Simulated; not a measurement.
input.yaml

```yaml
crystal:
  lattice:
    - [-1.5160524244, 1.5160524244, 1.5160524244]
    - [1.5160524244, -1.5160524244, 1.5160524244]
    - [1.5160524244, 1.5160524244, -1.5160524244]
  atoms:
    - { symbol: Cu, position: [0.0, 0.0, 0.0] }
hamiltonian:
  xc: rpbe
  pseudopotentials:
    kind: paw
    paw:
      Cu: "pseudopotentials/Cu.paw"
basis:
  ecutwfc: 420
  fft_grid_basis: typed
kpoints:
  mp_grid: { grid: [17, 17, 17], shift: [0, 0, 0] }
magnetization:
  spin_polarized: false
scf:
  occupations: { method: fermi_dirac, width: 0.1 }
  lower_state_search: "off"
output:
  stress: true
```

Terminal output

```
Engine: dft, aarch64-unknown-linux-gnu
Pseudopotentials: kind: paw
Pseudopotential: Cu, paw, valence charge 19, recommended cutoff 420 eV (normal) 
Functional definition: RPBE
  parameter kappa = 0.804
  parameter beta = 0.06672455060314922
  exchange = rpbe_x(kappa = kappa, mu = beta*pi^2/3)
  correlation = pbe_c(beta = beta)
Crystal: 1 atoms, lattice volume = 13.938 Å³
Basis set: ecut = 420 eV, 249 PW (Γ)
Bands: 14, of which v1, the nominal top of the filled ones, is band 10 counted from 1 (9 counted from 0)
Symmetry: 48 space group operations
Space group: Im-3m (ITA 229), of the structure as read, at distance tolerance 2.4e-5 Å
k-points: 165 of 4913
Non-local potential: Cu, projectors of the file, l = 0: 3, l = 1: 2, l = 2: 3, l = 3: 1
PAW form: soft (Blöchl's): semilocal exchange-correlation on the pseudo side does not see the compensation charge
PAW frozen core: Cu, regenerated for the run's functional, and the local potential with it (the file was generated under x = pbe(κ = 0.804, μ = 0.2195149727645171), c = pbe(β = 0.06672455060314922))
PAW one-centre angular grid: Cu, 590 points (default); XC on 64 Gauss nodes
Initial density: superposition of atomic densities (neutral atoms: chi_scale 0, normalization atom), corrected by the library's trained network
Initial wavefunctions: pseudopotential atomic-orbital guess
Functional: x = rpbe, c = pbe(β = 0.06672455060314922)
SCF iter   1: F=—  HF=-6630.286779 eV  |F-HF|=—  |Δ(HF+E_count)|=         —  Δρ=8.58e-3  dr2=5.19e-3  ethr=1.77e-3  ⟨swp⟩=5.5  Hψ=11441  notcnv=0
SCF iter   2: F=—  HF=-6630.285801 eV  |F-HF|=—  |Δ(HF+E_count)|=   9.78e-4  Δρ=4.29e-4  dr2=9.75e-6  ethr=2.73e-5  ⟨swp⟩=1.9  Hψ=4367  notcnv=0
SCF iter   3: F=—  HF=-6630.285824 eV  |F-HF|=—  |Δ(HF+E_count)|=   2.28e-5  Δρ=4.74e-4  dr2=1.09e-5  ethr=5.13e-8  ⟨swp⟩=2.0  Hψ=3867  notcnv=0  defer=1
SCF iter   4: F=—  HF=-6630.285836 eV  |F-HF|=—  |Δ(HF+E_count)|=   1.24e-5  Δρ=7.79e-5  dr2=2.78e-7  ethr=5.13e-8  ⟨swp⟩=2.1  Hψ=2844  notcnv=0  defer=1
iter 5 did not close the SCF: its close was put off for the readings that it lacked (scf_convergence_deferred on its scf_iter line)
SCF iter   5: F=-6630.285837 eV  HF=-6630.285837 eV  |F-HF|=3.16e-9  |Δ(HF+E_count)|=   4.18e-7  Δρ=6.62e-6  dr2=1.92e-9  ethr=1.47e-9  ⟨swp⟩=2.2  Hψ=3264  notcnv=0  defer=1
SCF iter   6: F=-6630.285837 eV  HF=-6630.285837 eV  |F-HF|=4.55e-12  |Δ(HF+E_count)|=   3.80e-9  Δρ=2.73e-7  dr2=3.36e-12  ethr=1.01e-11  ⟨swp⟩=1.5  Hψ=7107  notcnv=0
SCF 1 converged in 6 iterations: F = -6630.285837 eV  dr2 = 3.36e-12
SCF converged after 6 iterations
Free energy (F): -6630.285837 eV
Harris-Foulkes:  -6630.285837 eV  (|F-HF|=4.55e-12)
Internal energy: -6630.275558 eV  (E = F + TS)
E sigma→0 (E₀):  -6630.280697 eV
Entropy (-TS):   -0.010278 eV (-10.278 meV/atom)
Fermi energy:    13.634261 eV
--- Per-component energies (eV) ---
  E_band       = -411.474012
  E_kinetic    = 298.004315
  E_local      = -4351.847172  (includes V_loc(G=0)·N_el)
  E_nonlocal   = 392.310341
  E_hartree    = 1910.107155
  E_xc         = -88.231118
  E_vxc        = -113.553972  (∫ρ·V_xc dr)
  E_paw        = -1671.007316  (= ΣΔE_a)
  E_vpaw       = -456.602113  (= ΣTr[D̂ρ^β])
  E_aug_tail   = 0.000294  (compensation charges beyond the density's cutoff)
  E_ewald      = -3119.569796
  E_core_change = -0.042261  (= ΣΔE_core)
  E_smearing   = -0.010278  (= −TS)
  E_closure    = -0.000000  (closes the sum)
  Σ components = -6630.285837   (vs F -6630.285837, Δ=0.00e0)
--- Stress (GPa, compression-positive) ---
      -10.275458       0.000000       0.000000
        0.000000     -10.275458       0.000000
        0.000000       0.000000     -10.275458
  P = ⅓ Tr σ = -10.2755 GPa (-102.755 kbar)
```

Run time: the RPBE equation of state behind this needed 1.2 s of wall time on 2 threads (processor not recorded). The program was a development build.
